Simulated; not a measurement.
**VF3 (ReO3 type): a single-point run**

Wanted: a converged single-point run for VF3 (ReO3 type), and a check of what comes out. The structure is shown as the input types it.

Computed with an electronic-structure code (DFT PBE, scalar-relativistic, plane waves, PAW, unless a step's input says otherwise).

1 further run of the same task is left out (it didn't finish). Runs told in other sessions of the task aren't counted.

### 1 The system as given

Symmetry: Pm-3m, No. 221, cubic system. Conventional cell: a = 3.104 Å, b = 3.104 Å, c = 3.104 Å, α = 90.00°, β = 90.00°, γ = 90.00°. V (site symmetry m-3m) has 6 F at 1.55 Å in its first shell of neighbours. Around F (site symmetry 4/mmm) lie 2 V at 1.55 Å.

Structure file:

```
CELL_PARAMETERS angstrom
3.10378 0.00000 0.00000
0.00000 3.10378 0.00000
0.00000 0.00000 3.10378
ATOMIC_POSITIONS crystal
V 0.00000 0.00000 0.00000
F 0.50000 0.00000 0.00000
F 0.00000 0.00000 0.50000
F 0.00000 0.50000 0.00000
```

### 2 The run

File input.yaml:

```yaml
crystal:
  lattice:
    - [3.1037848, 0.0, 0.0]
    - [0.0, 3.1037848, 0.0]
    - [0.0, 0.0, 3.1037848]
  atoms:
    - { symbol: V, position: [0.0, 0.0, 0.0], spin: 2.0 }
    - { symbol: F, position: [0.5, 0.0, 0.0] }
    - { symbol: F, position: [0.0, 0.0, 0.5] }
    - { symbol: F, position: [0.0, 0.5, 0.0] }
basis:
  ecutwfc: 420
  ecutrho_ratio: 4
kpoints:
  mp_grid: { grid: [8, 8, 8] }
hamiltonian:
  xc: pbe
scf:
  occupations: { method: gaussian, width: 0.05 }
  max_iter: 50
output:
  forces: true
  stress: true
magnetization:
  spin_polarized: true
```

Command:

```console
dft run input.yaml --threads 2 --pin off --max-ram 2662MiB --backend cpu --events-out ev --progress --plain --runs-dir out
```

What happens when this is run?

The run converged and reported no error, with warnings (filled band counts differ across k points, seeded moment not kept). It gives a pressure of 300 GPa, which is large; a structure far from rest gives such values too, whatever the setting.

The structure was scaled down until the atoms press into each other. The shortest distance in the input is 1.55 Å, between atoms 1 (V) and 2 (F).

The cure: restore the intended size.

Of two timed runs behind this (inputs of 4 atoms), the shorter took 1.9 s of wall time and the longer 4.4 s, on 2 threads of Arm Neoverse V2. Of these: PBE single point, 4.4 s. The hosts were shared with other jobs. The program was a development build.
